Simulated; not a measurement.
# H-BN monolayer, cell of 2 atoms

Aim: the perfect cell at several levels of theory (PBEsol, HSE06 and r²SCAN), as the reference that defects and stacks are counted from.

All numbers are computed with an electronic-structure code (PAW, plane waves).

### Step 1. The system as built

2 atoms (1 B, 1 N); a = 2.504 Å, b = 2.504 Å, c = 15.000 Å, α = 90.00°, β = 90.00°, γ = 120.00°.

The runs, in order: (2) PBEsol single point at a 9×9×1 mesh, on 1 × NVIDIA GB300 with 8 threads of Arm Neoverse-V2; (3) HSE06 single point at a 9×9×1 mesh, on 1 × NVIDIA GB300 with 8 threads of Arm Neoverse-V2; (4) r²SCAN single point at a 9×9×1 mesh, on 1 × NVIDIA GB300 with 8 threads of Arm Neoverse-V2.

As a file:

```cif
data_structure
_symmetry_space_group_name_H-M 'P 1'
_symmetry_Int_Tables_number 1
_cell_length_a 2.5036
_cell_length_b 2.5036
_cell_length_c 15.0000
_cell_angle_alpha 90.000
_cell_angle_beta 90.000
_cell_angle_gamma 120.000
_cell_volume 81.43
loop_
_atom_site_label
_atom_site_type_symbol
_atom_site_fract_x
_atom_site_fract_y
_atom_site_fract_z
_atom_site_occupancy
B1 B 0.33333 0.66667 0.50000 1
N1 N 0.66667 0.33333 0.50000 1
```

### Step 2. PBEsol on the given atoms

File in.yaml:

```yaml
crystal:
  lattice:
    - [2.503637, 0.000000, 0.000000]
    - [-1.251818, 2.168213, 0.000000]
    - [0.000000, 0.000000, 15.000000]
  atoms:
    - { symbol: B, position: [0.333333, 0.666667, 0.500000] }
    - { symbol: N, position: [0.666667, 0.333333, 0.500000] }
kpoints:
  mp_grid: { grid: [9, 9, 1] }
  band_path: { path: [VBM, CBM], npoints: 2 }
hamiltonian:
  xc: pbesol
scf:
  occupations: { method: fermi_dirac, width: 0.01 }
output:
  forces: true
  eigenvalues: true
  stress: true
  populations: true
```

The log of this run was not kept. Its report gave:

```
                   item            value
            plane waves             1605
               k points               12
                  bands                8
              electrons                8
         SCF iterations                6
       free energy (eV)        -533.7685
E at zero smearing (eV)        -533.7685
      Fermi energy (eV)           -1.223
   largest force (eV/Å)  0.000 on atom 1
         pressure (GPa)             0.01
```

It took 2.8 s on 1 × NVIDIA GB300 with 8 threads of Arm Neoverse-V2, shared host; peak host memory 1.4 GiB.

Top filled level -3.545 eV, lowest empty level 1.098 eV: 4.64 eV apart at a 9×9×1 mesh.

Between the zone's band edges, which the band path joins, the gap is 4.643 eV.

### Step 3. Single point with HSE06

Edit in.yaml of step 2 so:

```diff
@@ -12,3 +12,3 @@
 hamiltonian:
-  xc: pbesol
+  xc: hse06
 scf:
@@ -18,3 +18,2 @@
   eigenvalues: true
-  stress: true
   populations: true
```

Only the run's report was kept, not its log:

```
                   item            value
            plane waves             1605
               k points               12
                  bands                8
              electrons                8
         SCF iterations               10
   outer exchange loops                2
       free energy (eV)        -542.5325
E at zero smearing (eV)        -542.5325
      Fermi energy (eV)           -1.416
   largest force (eV/Å)  0.000 on atom 1
```

It took 13 s on 1 × NVIDIA GB300 with 8 threads of Arm Neoverse-V2, shared host; peak host memory 2 GiB.

Spacing of the frontier levels at a 9×9×1 mesh: 5.66 eV (-4.247 to 1.408 eV).

Between the zone's band edges, which the band path joins, the gap is 5.655 eV.

### Step 4. Single point with r²SCAN

Edit in.yaml of step 3 so:

```diff
@@ -12,3 +12,3 @@
 hamiltonian:
-  xc: hse06
+  xc: r2scan
 scf:
```

The log of the run:

```text
Pseudopotentials: kind: paw
Functional definition: r2SCAN
  parameter k0 = 0.174
  parameter k1 = 0.065
  parameter a1 = 4.9479
  exchange = r2scan_x(k0 = k0, k1 = k1, a1 = a1)
  correlation = r2scan_c
concurrent solve slots: 6 of 8 are kept, ahead of what memory takes: no pass of the eigensolver takes more rounds on 6
Crystal: 2 atoms, lattice volume = 81.426 Å³
Basis set: ecut = 500 eV, 2089 PW (Γ), exchange–correlation on 80×80×480 points (64 copies of the dense FFT grid, shifted against one another)
Bands: 8, of which v1, the nominal top of the filled ones, is band 4 counted from 1 (3 counted from 0)
Symmetry: 12 space group operations
Space group: P-6m2 (ITA 187), of the structure as read, at distance tolerance 4.3e-5 Å
k-points: 12 of 81 (time reversal used)
Non-local potential: B, projectors of the file, l = 0: 2, l = 1: 2, l = 2: 1
Non-local potential: N, projectors of the file, l = 0: 2, l = 1: 2, l = 2: 1
PAW form: soft (Blöchl's): semilocal exchange-correlation on the pseudo side does not see the compensation charge
PAW frozen core: B, regenerated for the run's functional (the file was generated under x = pbe(κ = 0.804, μ = 0.2195149727645171), c = pbe(β = 0.06672455060314922))
PAW frozen core: N, regenerated for the run's functional (the file was generated under x = pbe(κ = 0.804, μ = 0.2195149727645171), c = pbe(β = 0.06672455060314922))
PAW one-centre angular grid: B, 302 points (default); XC on 160 Gauss nodes
PAW one-centre angular grid: N, 302 points (default); XC on 160 Gauss nodes
Initial density: superposition of atomic densities (neutral atoms: chi_scale 0, normalization atom), corrected by the library's trained network
Initial wavefunctions: pseudopotential atomic-orbital guess
Functional: x = r2scan, c = r2scan; τ floored in thin density (d = 2e-4 eV/Å³)
SCF iter   1: F=—  HF=-544.015824 eV  |F-HF|=—  |Δ(HF+E_count)|=         —  Δρ=4.23e-3  dr2=9.76e-3  dr2_τ=3.45e-1  ethr=1.77e-3  ⟨swp⟩=6.2  Hψ=798  notcnv=0
preconditioner: auto → none  [insulator: Δε(μ)=5.034 eV  Ē_g=16.841 eV  σ=0.010 eV  W_gap=1.00  n_scr=8 (ndim 8)  ℏωp=11.6 eV  f_vac=0.733  D(μ)=0.00/eV (n_scr^D=0)  ε∞_Penn≈1.5]
SCF iter   2: F=—  HF=-544.085044 eV  |F-HF|=—  |Δ(HF+E_count)|=   6.92e-2  Δρ=2.70e-3  dr2=2.27e-3  dr2_τ=1.92e-4  ethr=1.22e-4  ⟨swp⟩=3.2  Hψ=328  notcnv=0
SCF iter   3: F=—  HF=-544.086118 eV  |F-HF|=—  |Δ(HF+E_count)|=   1.07e-3  Δρ=5.39e-4  dr2=1.86e-4  dr2_τ=7.11e-5  ethr=2.84e-5  ⟨swp⟩=4.2  Hψ=228  notcnv=0
SCF iter   4: F=—  HF=-544.086177 eV  |F-HF|=—  |Δ(HF+E_count)|=   5.91e-5  Δρ=1.53e-4  dr2=1.52e-5  dr2_τ=8.76e-7  ethr=2.33e-6  ⟨swp⟩=3.0  Hψ=219  notcnv=0
SCF iter   5: F=—  HF=-544.086177 eV  |F-HF|=—  |Δ(HF+E_count)|=   4.78e-7  Δρ=6.60e-5  dr2=2.46e-6  dr2_τ=1.92e-7  ethr=1.89e-7  ⟨swp⟩=2.0  Hψ=187  notcnv=0
SCF iter   6: F=—  HF=-544.086177 eV  |F-HF|=—  |Δ(HF+E_count)|=   6.79e-7  Δρ=2.66e-5  dr2=3.95e-7  dr2_τ=6.95e-9  ethr=3.07e-8  ⟨swp⟩=2.8  Hψ=164  notcnv=0
iter 7 met the thresholds in force, and the SCF goes on: an eigenvalue changes by 10.97 meV, over its tolerance of 10.00 meV (output.eigenvalues, Limitations)
SCF iter   7: F=-544.086178 eV  HF=-544.086178 eV  |F-HF|=2.00e-9  |Δ(HF+E_count)|=   7.85e-8  Δρ=6.21e-6  dr2=2.09e-8  dr2_τ=3.74e-10  ethr=1.25e-9  ⟨swp⟩=8.1  Hψ=571  notcnv=0
SCF iter   8: F=-544.086178 eV  HF=-544.086178 eV  |F-HF|=1.41e-10  |Δ(HF+E_count)|=   6.05e-9  Δρ=1.07e-6  dr2=6.00e-10  dr2_τ=1.10e-11  ethr=2.61e-10  ⟨swp⟩=4.0  Hψ=522  notcnv=0
SCF 1 converged in 8 iterations: F = -544.086178 eV  dr2 = 6.00e-10
NSCF: frozen V_eff on 7 k-points
NSCF: frozen V_eff on 7 k-points
NSCF: frozen V_eff on 4 k-points
NSCF: frozen V_eff on 4 k-points
NSCF: frozen V_eff on 7 k-points
NSCF: frozen V_eff on 2 k-points
NSCF: frozen V_eff on 2 k-points
NSCF: frozen V_eff on 1 k-points
NSCF: frozen V_eff on 3 k-points
SCF converged after 8 iterations
an eigenvalue changed by more than its tolerance at an iteration that met the thresholds in force, so the SCF went on 1 time: the last check found none over its tolerance
Free energy (F): -544.086178 eV
Harris-Foulkes:  -544.086178 eV  (|F-HF|=1.41e-10)
Internal energy: -544.086178 eV  (E = F + TS)
E sigma→0 (E₀):  -544.086178 eV
Fermi energy:    -1.074354 eV
--- Per-component energies (eV) ---
  E_band       = -89.491673
  E_kinetic    = 183.429947
  E_local      = -2356.677011  (includes V_loc(G=0)·N_el)
  E_nonlocal   = 57.022411
  E_hartree    = 1084.520055
  E_xc         = -90.857276
  E_vxc        = -126.147828  (∫ρ·V_xc dr)
  E_paw        = -209.819339  (= ΣΔE_a)
  E_vpaw       = -23.502482  (= ΣTr[D̂ρ^β])
  E_aug_tail   = 0.000021  (compensation charges beyond the density's cutoff)
  E_vtau       = 7.343212  (kinetic-family band-sum trace: ∫τ·v_τ [+ j·A + Jᵃ·Aᵃ] dr)
  E_ewald      = 788.343022
  E_core_change = -0.048007  (= ΣΔE_core)
  E_smearing   = -0.000000  (= −TS)
  E_closure    = 0.000000  (closes the sum)
  Σ components = -544.086178   (vs F -544.086178, Δ=0.00e0)
--- Forces (eV/Å), atoms counted from 1 ---
  atom   1  B     -0.00000000    -0.00000000    -0.00000000
  atom   2  N      0.00000000     0.00000000     0.00000000
  max |Σ_I F_I| component: 1.48e-16 eV/Å
--- Band table (eV; the first three rows and the last of 12) ---
  k-point 0: bands = ["-22.3796", "-9.1101", "-5.0634", "-5.0634", "1.5503", "2.5512", "2.8465", "4.7968"]
  k-point 1: bands = ["-22.1329", "-8.7775", "-6.0732", "-5.5204", "1.9612", "2.9279", "3.2463", "5.1448"]
  k-point 2: bands = ["-21.4206", "-8.3701", "-7.8105", "-6.4955", "3.1352", "4.0035", "4.4233", "5.9477"]
  k-point 11: bands = ["-18.6162", "-11.8592", "-11.1963", "-3.7060", "1.6548", "9.3878", "10.5442", "11.7170"]
--- Löwdin populations: 2 sites ---
  site symbol       q [e]
     0      B      2.5299
     1      N      5.3968
  spilling = 0.009166 (of n_electrons = 8.000000)
```

It took 3.2 s on 1 × NVIDIA GB300 with 8 threads of Arm Neoverse-V2, shared host; peak host memory 1.6 GiB.

At a 9×9×1 mesh the filled levels end at -3.706 eV and the empty ones begin at 1.550 eV, a spacing of 5.26 eV.

Between the zone's band edges, which the band path joins, the gap is 5.256 eV.

### Step 5. What came out

| level | time | top filled to lowest empty (eV) | gap over the zone (eV) | energy (eV/atom) | pressure (GPa) |
| --- | --- | --- | --- | --- | --- |
| PBEsol | 2.8 s (GPU) | 4.64 | 4.64 | -266.8843 | 0.01 |
| HSE06 | 13 s (GPU) | 5.66 | 5.66 | -271.2663 | - |
| r²SCAN | 3.2 s (GPU) | 5.26 | 5.26 | -272.0431 | - |

**What this shows.** At the same k points, PBEsol gives a spacing 1.01 eV smaller and r²SCAN gives a spacing 0.40 eV smaller than the 5.66 eV of HSE06. The HSE06 single point took about 4.6 times as long as the PBEsol one on the same kind of device.
